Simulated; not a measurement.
Level of theory: DFT PBE, scalar-relativistic, plane waves, PAW. All cells share a 420 eV cutoff and Γ-centred k meshes spaced at most about 0.3 Å⁻¹ (about 0.25 or finer for metals, 2π included). No spin polarisation.

Each guess is relaxed in cell and atoms at zero pressure, on a coarse mesh first where it starts far from rest and then on a converged one. The steps can't lower the symmetry of the start, but it can rise. Energies are static (0 K, no zero-point motion).

Two unrelaxed guesses for Sn₃GeSe:

A.

```
CELL_PARAMETERS angstrom
4.32221 0.00000 0.00000
-2.16110 3.74314 0.00000
0.00000 0.00000 14.47618
ATOMIC_POSITIONS crystal
Sn 0.66667 0.33333 0.58603
Sn 0.00000 0.00000 0.75000
Sn 0.66667 0.33333 0.91397
Sn 0.00000 0.00000 0.25000
Sn 0.33333 0.66667 0.41397
Sn 0.33333 0.66667 0.08603
Ge 0.66667 0.33333 0.75000
Ge 0.33333 0.66667 0.25000
Se 0.00000 0.00000 0.50000
Se 0.00000 0.00000 0.00000
```

B.

```
CELL_PARAMETERS angstrom
3.58913 2.07218 3.03733
-3.58913 2.07218 3.03733
0.00000 -4.14437 3.03733
ATOMIC_POSITIONS crystal
Sn 0.50693 0.99874 0.50693
Sn 0.50693 0.50693 0.99874
Sn 0.99874 0.50693 0.50693
Ge 0.01000 0.01000 0.01000
Se 0.53943 0.53943 0.53943
```

Task: Where do they end, and which end is lower?

Result: A ends lower, by 16 meV/atom. A: P6_3/mmc at 23.4 Å³/atom → P6_3/mmc at 32.6 Å³/atom; B: R3m at 27.1 Å³/atom → R3m at 34.3 Å³/atom. Counting Ge or Sn atoms around Se (for each partner element, those within 1.25 times its shortest distance or 1.15 times the sum of covalent radii, where it is the nearest in units of that sum or under 1.3), the end of A and the end of B both have Se 6. End of A. Conventional cell: a = 4.714 Å, c = 16.954 Å. Sn on a site of symmetry 3m has 1 Ge at 2.86 Å and 3 Se at 3.05 Å; around Ge lie 5 Sn at 2.72–2.86 Å; Se is surrounded by 6 Sn at 3.05 Å; 1 more site not described. End of B. Conventional cell: a = 6.550 Å, c = 13.850 Å. Around Sn lie 1 Ge at 2.79 Å, 1 Se at 2.85 Å, 2 Sn at 3.06 Å, 1 Se at 3.14 Å and 2 Sn at 3.49 Å; Ge has 3 Sn at 2.79 Å; Se has 3 Sn at 2.85 Å and 3 Sn at 3.14 Å.

Ends held by symmetry can be saddle points. Neither end is the lowest form computed: that has space group P4mm (No. 99) and lies 100 meV/atom below the better end. Even the lowest of the cells shown lies +0.18 eV/atom against the elements. The k mesh leaves some 4 meV/atom of noise in the energy of each metallic cell. Some candidate types were left out of the draw beforehand, so a known form may be missing.
